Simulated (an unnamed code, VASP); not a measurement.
## Si25H8Cl2: VASP beside the unnamed code

Wanted: the spread between two codes on one cell, functional and k mesh. The structure shown is the end of the unnamed-code relaxation below.

Main program and level: unnamed code; plane waves, with VASP 6.6.1 beside it; single point at PBE.

## Step 1: Starting point

The cell holds 35 atoms: 2 Cl, 8 H and 25 Si. Its edges and angles: a = 7.679 Å, b = 7.679 Å, c = 25.368 Å, α = 90.0°, β = 90.0°, γ = 60.0°. It derives from Si. As first built, before any earlier steps moved the atoms (in the runner's words): kind terminated face; group SiHCl2; share_of_top_atoms 0.25; rest H; oxygen_in_back_bonds 0; lower_face H. Vacuum lies along c.

## Step 2: unnamed code: relaxation, PBE

The unnamed code runs on its default PAW (the set named soft_2) files.

This run makes the geometry at which the two programs are then compared.

File input.yaml:

```yaml
crystal:
  lattice:
    - [7.6791796437, 0.0, 0.0]
    - [3.8395898218, 6.6503646517, 0.0]
    - [0.0, 0.0, 25.3684769138]
  atoms:
    - { symbol: Cl, position: [5.7425e-05, 0.251710412, 0.724066998] }
    - { symbol: Cl, position: [0.748232874, 5.6001e-05, 0.724066998] }
    - { symbol: H, position: [0.18295153, 0.817008802, 0.716694068] }
    - { symbol: Si, position: [0.0, 0.0, 0.697076808] }
    - { symbol: H, position: [0.5, 0.0, 0.665541608] }
    - { symbol: H, position: [0.0, 0.5, 0.665541608] }
    - { symbol: H, position: [0.5, 0.5, 0.665541608] }
    - { symbol: Si, position: [0.0, 0.0, 0.611537577] }
    - { symbol: Si, position: [0.5, 0.0, 0.611537577] }
    - { symbol: Si, position: [0.0, 0.5, 0.611537577] }
    - { symbol: Si, position: [0.5, 0.5, 0.611537577] }
    - { symbol: Si, position: [0.833333333, 0.333333333, 0.580642818] }
    - { symbol: Si, position: [0.333333333, 0.333333333, 0.580642818] }
    - { symbol: Si, position: [0.833333333, 0.833333333, 0.580642818] }
    - { symbol: Si, position: [0.333333333, 0.833333333, 0.580642818] }
    - { symbol: Si, position: [0.833333333, 0.333333333, 0.48795854] }
    - { symbol: Si, position: [0.333333333, 0.333333333, 0.48795854] }
    - { symbol: Si, position: [0.833333333, 0.833333333, 0.48795854] }
    - { symbol: Si, position: [0.333333333, 0.833333333, 0.48795854] }
    - { symbol: Si, position: [0.166666667, 0.166666667, 0.45706378] }
    - { symbol: Si, position: [0.666666667, 0.166666667, 0.45706378] }
    - { symbol: Si, position: [0.166666667, 0.666666667, 0.45706378] }
    - { symbol: Si, position: [0.666666667, 0.666666667, 0.45706378] }
    - { symbol: Si, position: [0.166666667, 0.166666667, 0.364379502] }
    - { symbol: Si, position: [0.666666667, 0.166666667, 0.364379502] }
    - { symbol: Si, position: [0.166666667, 0.666666667, 0.364379502] }
    - { symbol: Si, position: [0.666666667, 0.666666667, 0.364379502] }
    - { symbol: Si, position: [0.0, 0.0, 0.333484743] }
    - { symbol: Si, position: [0.5, 0.0, 0.333484743] }
    - { symbol: Si, position: [0.0, 0.5, 0.333484743] }
    - { symbol: Si, position: [0.5, 0.5, 0.333484743] }
    - { symbol: H, position: [0.0, 0.0, 0.275933002] }
    - { symbol: H, position: [0.5, 0.0, 0.275933002] }
    - { symbol: H, position: [0.0, 0.5, 0.275933002] }
    - { symbol: H, position: [0.5, 0.5, 0.275933002] }
kpoints:
  mp_grid: { grid: [3, 3, 1] }
scf:
  occupations: { method: fermi_dirac, width: 0.02 }
  n_extra_bands: 25
hamiltonian:
  xc: pbe
  pseudopotentials: { kind: paw }
output:
  forces: true
  write_potential: true
  volumetric_format: []
efield:
  axis: 3
  dipole_correction: true
relax:
  f_tol: 0.03
  max_steps: 70
  constraints: [{ sites: [23, 24, 25, 26, 27, 28, 29, 30, 31, 32, 33, 34] }]
```

Started as:

```
dft run input.yaml --threads 4 --pin off --max-ram 11264MiB --backend cpu --events-out ev --progress --plain --runs-dir out
```

Numbers of over 12 decimals in the logs are rounded to 6 here.

The log of the run:

```text
scf.n_extra_bands = 25 over 61 filled bands (N_el = 122.0): the run solves 86 bands
Engine: dft, aarch64-unknown-linux-gnu
Pseudopotentials: kind: paw
Pseudopotential: Cl, paw, valence charge 7, recommended cutoff 420 eV (normal), Cl.paw
Pseudopotential: H, paw, valence charge 1, recommended cutoff 420 eV (normal), H.paw
Pseudopotential: Si, paw, valence charge 4, recommended cutoff 420 eV (normal), Si.paw
Functional definition: PBE
  parameter kappa = 0.804
  parameter beta = 0.066725
  exchange = pbe_x(kappa = kappa, mu = beta*pi^2/3)
  correlation = pbe_c(beta = beta)
Crystal: 35 atoms, lattice volume = 1295.551 Å³
Basis set: ecut = 420 eV, 25279 PW (Γ), exchange–correlation on 108×108×360 points (8 copies of the dense FFT grid, shifted against one another)
Bands: 86, of which v1, the nominal top of the filled ones, is band 61 counted from 1 (60 counted from 0)
Symmetry: 1 space group operations
Space group: P1 (ITA 1), of the structure as read, at distance tolerance 1.1e-4 Å
k-points: 5 of 9 (time reversal used)
Non-local potential: Cl, projectors of the file, l = 0: 2, l = 1: 2, l = 2: 2
Non-local potential: H, projectors of the file, l = 0: 2, l = 1: 1
Non-local potential: Si, projectors of the file, l = 0: 2, l = 1: 2, l = 2: 2
PAW form: soft (Blöchl's): semilocal exchange-correlation on the pseudo side does not see the compensation charge
PAW one-centre angular grid: Cl, 110 points (default); XC on 64 Gauss nodes
PAW one-centre angular grid: H, 110 points (default); XC on 64 Gauss nodes
PAW one-centre angular grid: Si, 110 points (default); XC on 64 Gauss nodes
Initial density: superposition of atomic densities (neutral atoms: chi_scale 0, normalization atom), corrected by the library's trained network
Initial wavefunctions: pseudopotential atomic-orbital guess
Functional: x = pbe(κ = 0.804, μ = 0.219515), c = pbe(β = 0.066725)
SCF iter   1: F=—  HF=-18182.373435 eV  |F-HF|=—  |Δ(HF+E_count)|=         —  Δρ=1.94e-3  dr2=4.93e-1  ethr=1.77e-3  p=-0.123 e·Å  D=-1.71e-2 V/Å  ΔV_dip=0.43 eV  dr2_dipole=1.20e-2  V_vac-E_F(+/−)=4.17/3.73 eV  ⟨swp⟩=8.8  Hψ=2460  notcnv=0  defer=22
efield: sawtooth ramp at fractional position 0.9500 (placed from the atoms, in the widest stretch of the axis that holds none; the zero of the levels goes with the place), width 0.1000; the density the first Hamiltonian is built on has a dipole p = -0.123 e·Å; the dipole correction subtracts the counter field D = -1.71e-2 V/Å, which shifts the + side's vacuum level by +0.43 eV against the − side's; the planar-averaged density in the ramp window peaks in size at 3.0e-5 e/Å³
preconditioner: auto → Resta (q_TF=auto, 1.840 Å⁻¹)  ε∞=3.0  [insulator: Δε(μ)=1.130 eV  Ē_g=7.978 eV  σ=0.020 eV  W_gap=1.00  n_scr=134 (ndim 8)  ℏωp=11.2 eV  f_vac=0.487  D(μ)=0.00/eV (n_scr^D=0)  ε∞_Penn≈3.0  vacuum switching on, ρ_ref=4.6e-3 e/Å³]
SCF iter   2: F=—  HF=-18182.303908 eV  |F-HF|=—  |Δ(HF+E_count)|=   6.95e-2  Δρ=8.15e-4  dr2=3.34e-2  ethr=4.04e-4  p=-0.056 e·Å  D=-7.81e-3 V/Å  ΔV_dip=0.20 eV  dr2_dipole=5.99e-3  V_vac-E_F(+/−)=4.40/4.20 eV  ⟨swp⟩=3.4  Hψ=605  notcnv=0  defer=96
SCF iter   3: F=—  HF=-18182.301078 eV  |F-HF|=—  |Δ(HF+E_count)|=   2.83e-3  Δρ=3.80e-4  dr2=4.05e-3  ethr=2.73e-5  p=-0.096 e·Å  D=-1.34e-2 V/Å  ΔV_dip=0.34 eV  dr2_dipole=7.49e-4  V_vac-E_F(+/−)=4.45/4.11 eV  ⟨swp⟩=3.0  Hψ=528  notcnv=0  defer=96
SCF iter   4: F=—  HF=-18182.301951 eV  |F-HF|=—  |Δ(HF+E_count)|=   8.73e-4  Δρ=2.12e-4  dr2=1.47e-3  ethr=3.32e-6  p=-0.080 e·Å  D=-1.11e-2 V/Å  ΔV_dip=0.28 eV  dr2_dipole=2.32e-4  V_vac-E_F(+/−)=4.43/4.15 eV  ⟨swp⟩=2.2  Hψ=692  notcnv=0  defer=96
SCF iter   5: F=—  HF=-18182.302284 eV  |F-HF|=—  |Δ(HF+E_count)|=   3.32e-4  Δρ=4.98e-5  dr2=5.23e-5  ethr=1.20e-6  p=-0.085 e·Å  D=-1.18e-2 V/Å  ΔV_dip=0.30 eV  dr2_dipole=2.60e-6  V_vac-E_F(+/−)=4.46/4.16 eV  ⟨swp⟩=2.0  Hψ=577  notcnv=0  defer=96
SCF iter   6: F=-18182.302315 eV  HF=-18182.302312 eV  |F-HF|=3.37e-6  |Δ(HF+E_count)|=   2.83e-5  Δρ=1.83e-5  dr2=6.12e-6  ethr=1.84e-8  p=-0.083 e·Å  D=-1.16e-2 V/Å  ΔV_dip=0.29 eV  dr2_dipole=2.46e-9  V_vac-E_F(+/−)=4.46/4.17 eV  ⟨swp⟩=12.0  Hψ=4122  notcnv=0
SCF 1 converged in 6 iterations: F = -18182.302315 eV  dr2 = 6.12e-6
  greatest PAW one-centre occupation: 0.911 electrons in one spin orbital (limit 2), on the Cl atom at site 0 (counted from 0), in its partial waves of l = 0
relax step   1: F+E_penalty+E_count = -18182.30231525 eV  Δ(F+E_penalty+E_count) = +0.000e0 eV  max|allowed force component| = 2.893e0 eV/Å  Δτ_max = 0.0000 Å  (6 SCF iters, dr2 threshold 2.25e-5 eV, accepted)
Initial density: handed on by an earlier stage of this run
Initial wavefunctions: those handed on with the density
iter 1 solved again at ethr=2.01e-4 eV; its pass at ethr=3.10e-3 eV (dr2=2.46e-1 eV) is discarded
[...]
E_band       = -666.736222
  E_kinetic    = 1439.421251
  E_local      = -31063.836119  (includes V_loc(G=0)·N_el)
  E_nonlocal   = 718.871547
  E_hartree    = 14900.448283
  E_xc         = -1662.914853
  E_vxc        = -1501.014749  (∫ρ·V_xc dr)
  E_paw        = -14143.631390  (= ΣΔE_a)
  E_vpaw       = -61.984352  (= ΣTr[D̂ρ^β])
  E_aug_tail   = -0.009634  (compensation charges beyond the density's cutoff)
  E_efield     = 0.002137  (sawtooth field / dipole correction)
  E_vefield    = 0.915306  (∫n·V_field dr)
  E_ewald      = 11628.334280
  E_smearing   = -0.000000  (= −TS)
  E_closure    = -0.000000  (closes the sum)
  Σ components = -18183.314498   (vs F -18183.314498, Δ=0.00e0)
--- Forces (eV/Å), atoms counted from 1 ---
  atom   1  Cl    -0.01977718    -0.01430778    -0.01126925
  atom   2  Cl     0.01068443    -0.00779392    -0.00187026
  atom   3  H      0.00089112     0.00776646    -0.00305685
  atom   4  Si     0.00511864     0.01660674     0.01763315
  atom   5  H     -0.00264592     0.00059338    -0.00019519
  atom   6  H     -0.00006545    -0.00145735    -0.00275785
  atom   7  H      0.00017676    -0.00108431    -0.00242400
  atom   8  Si     0.00384721    -0.00582026    -0.00125620
  atom   9  Si    -0.00088399     0.00100660     0.00078617
  atom  10  Si     0.00164588     0.00099508     0.00325756
  atom  11  Si    -0.00059323     0.00276071     0.00149481
  atom  12  Si    -0.00014728     0.00211433     0.00500297
  atom  13  Si    -0.00007561     0.00060639    -0.00133185
  atom  14  Si    -0.00010696    -0.00098914    -0.00287311
  atom  15  Si     0.00002603    -0.00173137    -0.00101797
  atom  16  Si     0.00068907    -0.00191698    -0.00107659
  atom  17  Si    -0.00010960    -0.00080637     0.00090223
  atom  18  Si     0.00013035     0.00166557     0.00108706
  atom  19  Si     0.00074169     0.00146601    -0.00027804
  atom  20  Si     0.00062303     0.00017261    -0.00092747
  atom  21  Si    -0.00091747    -0.00067027    -0.00088540
  atom  22  Si    -0.00072317    -0.00041059     0.00028567
  atom  23  Si     0.00066846     0.00076880     0.00117416
  atom  24  Si    -0.01006271     0.01493154    -0.07081019
[...]
atom  28  Si    -0.00001399    -0.00161076     0.85198274
  atom  29  Si    -0.00002234     0.00454840     0.86529638
  atom  30  Si     0.00774164    -0.00149177     0.84228649
  atom  31  Si    -0.00797147    -0.00150206     0.84188339
  atom  32  H      0.00001035    -0.00010506    -0.77684828
  atom  33  H      0.00003691    -0.00210829    -0.77603061
  atom  34  H     -0.00335570     0.00112876    -0.77853227
  atom  35  H      0.00354766     0.00112983    -0.77857770
  max |Σ_I F_I| component: 9.70e-5 eV/Å
--- Band table (eV; the first three rows and the last of 5) ---
  k-point 0: bands = [... 57 lower, -0.7048, -0.7041, -0.2597, -0.2583, 0.8724, 0.8747, 0.8803, 1.3617, ... 21 higher]
  k-point 1: bands = [... 57 lower, -1.3710, -1.2982, -1.2037, -0.6592, 1.0125, 1.6360, 1.6729, 1.7043, ... 21 higher]
  k-point 2: bands = [... 57 lower, -1.3692, -1.2979, -1.2014, -0.6580, 1.0162, 1.6258, 1.6815, 1.6948, ... 21 higher]
  k-point 4: bands = [... 57 lower, -2.1698, -1.4285, -1.3889, -1.3029, 2.0984, 2.1371, 2.1515, 2.3497, ... 21 higher]
--- Relaxed structure (18 steps of the walk, 18 accepted, 0 SCFs on fresh bases) ---
  F+E_penalty+E_count = -18183.31449829 eV   max|allowed force component| = 1.978e-2 eV/Å
  atoms:
    - { symbol: Cl, position: [0.164209, 0.104943, 0.741019] }
    - { symbol: Cl, position: [0.731583, 0.103552, 0.740928] }
    - { symbol: H, position: [0.122121, 0.757397, 0.724261] }
    - { symbol: Si, position: [0.014534, -0.028368, 0.707045] }
    - { symbol: H, position: [0.503929, -0.00734364, 0.670577] }
    - { symbol: H, position: [-0.00155962, 0.505234, 0.671808] }
    - { symbol: H, position: [0.496440, 0.505061, 0.671820] }
    - { symbol: Si, position: [-0.000300735, 0.000711435, 0.613923] }
    - { symbol: Si, position: [0.500872, -0.00159034, 0.611672] }
    - { symbol: Si, position: [0.000268928, 0.501282, 0.612631] }
    - { symbol: Si, position: [0.498505, 0.501230, 0.612643] }
    - { symbol: Si, position: [0.832746, 0.334549, 0.582949] }
    - { symbol: Si, position: [0.333583, 0.332866, 0.582227] }
    - { symbol: Si, position: [0.834093, 0.833659, 0.581629] }
    - { symbol: Si, position: [0.332367, 0.833648, 0.581638] }
    - { symbol: Si, position: [0.833621, 0.332762, 0.489484] }
    - { symbol: Si, position: [0.333338, 0.333347, 0.489084] }
    - { symbol: Si, position: [0.834094, 0.833565, 0.488639] }
    - { symbol: Si, position: [0.332390, 0.833566, 0.488653] }
    - { symbol: Si, position: [0.166420, 0.167026, 0.457462] }
    - { symbol: Si, position: [0.666567, 0.167036, 0.457459] }
    - { symbol: Si, position: [0.166979, 0.666109, 0.457217] }
    - { symbol: Si, position: [0.666802, 0.666408, 0.457694] }
    - { symbol: Si, position: [0.166666667, 0.166666667, 0.364379502] }
    - { symbol: Si, position: [0.666667, 0.166666667, 0.364379502] }
    - { symbol: Si, position: [0.166667, 0.666666667, 0.364379502] }
    - { symbol: Si, position: [0.666667, 0.666666667, 0.364379502] }
    - { symbol: Si, position: [0.0, 0.0, 0.333485] }
    - { symbol: Si, position: [0.500000, 0.0, 0.333485] }
    - { symbol: Si, position: [-2.7755575615628914e-17, 0.5, 0.333485] }
    - { symbol: Si, position: [0.500000, 0.5, 0.333485] }
    - { symbol: H, position: [0.0, 0.0, 0.275933002] }
    - { symbol: H, position: [0.500000, 0.0, 0.275933002] }
    - { symbol: H, position: [-2.7755575615628914e-17, 0.5, 0.275933002] }
    - { symbol: H, position: [0.500000, 0.5, 0.275933002] }
```

Elapsed: 4.8 min, on 4 threads of Arm Neoverse V1, shared host; peak memory 2.4 GiB.

[end of part 1 of 2]

[Lines on the potential files, build, host, timing and source positions are cut from VASP's logs without a mark.]

[Logs are printed without paths, hosts, clocks, repeated set-up lines and the standing remarks that a program may print on its own settings, such as how far it seeks lower states.]

[Hosts, paths, dates, database ids (printed as entryN), source tags and the programs' standing remarks are cut or masked in the printed files.]
